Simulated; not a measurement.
Computed with DFT PBE, scalar-relativistic, plane waves, PAW. Cutoff 420 eV, Γ-centred meshes of about 0.25 Å⁻¹ or finer for metals and 0.3 Å⁻¹ for insulators (2π included), Gaussian smearing. No spin polarisation.

All energies are static (0 K, no zero-point motion).

Two relaxed structures of Lu5F3:

1. Space group Cmmm (No. 65), orthorhombic, a = 8.776 Å, b = 11.887 Å, c = 3.431 Å. Around Lu on a site of symmetry mmm lie 6 Lu at 3.28–3.43 Å and 4 Lu at 3.69 Å; Lu on a site of symmetry 2/m is surrounded by 4 F at 3.01 Å, 6 Lu at 3.43–3.48 Å, 2 F at 3.69 Å and 2 Lu at 3.69 Å; Lu on a site of symmetry 2mm has 4 F at 2.34–2.43 Å and 9 Lu at 3.20–3.48 Å; around F on a site of symmetry mmm lie 4 Lu at 2.34 Å, 4 F at 2.51 Å, 2 F at 3.43 Å and 4 Lu at 3.69 Å; around F on a site of symmetry m2m lie 2 Lu at 2.43 Å, 2 F at 2.51 Å and 4 Lu at 3.01 Å.

2. Space group R-3m (No. 166), trigonal, a = 3.437 Å, c = 56.135 Å. Around Lu on a site of symmetry 3m lie 3 F at 2.37 Å and 9 Lu at 3.42–3.44 Å; Lu on a second site of symmetry 3m is surrounded by 3 F at 2.57 Å; Lu on a site of symmetry -3m is surrounded by 12 Lu at 3.42–3.44 Å and 2 F at 4.08 Å; F on a site of symmetry 3m is surrounded by 3 Lu at 2.37 Å, 6 F at 3.44 Å and 7 Lu at 4.08–4.17 Å; around F on a site of symmetry -3m lie 6 Lu at 2.57 Å.

Task: Which form is favoured at zero pressure, and by what margin per atom?

Result: Cell 2 is lower, by 37 meV/atom. Cell 1 has space group Cmmm (No. 65), 22.4 Å³/atom and no gap on its mesh; cell 2 has space group R-3m (No. 166), 23.9 Å³/atom and no gap. Counting F atoms around Lu (those within 1.25 times the shortest such distance or 1.15 times the sum of covalent radii, 1.27 where that leaves under three; a plus sign parts nearer from farther groups; the shortest distance is added where it exceeds 1.18 times the sum of covalent radii; a slash parts the counts of unlike sites), cell 1 has Lu 4/4+2 from 3.0 Å/6+8 from 4.4 Å and cell 2 has Lu 2 from 4.1 Å/3. Both come from trial cells of a structure search.

Cells relaxed within their symmetry can be saddle points.

Of two of the runs behind this (PBE cell relaxation; inputs of 8 atoms), the shorter took 5.1 min of wall time and the longer 9.6 min, on 1 to 4 threads of AMD EPYC 7R43 (Zen 3). Launch command of the longer: `dft run input.yaml --threads 1 --pin off --max-ram 2560MiB --backend cpu --events-out ev --progress --plain --runs-dir out`. The hosts were shared, and the program was a development build.
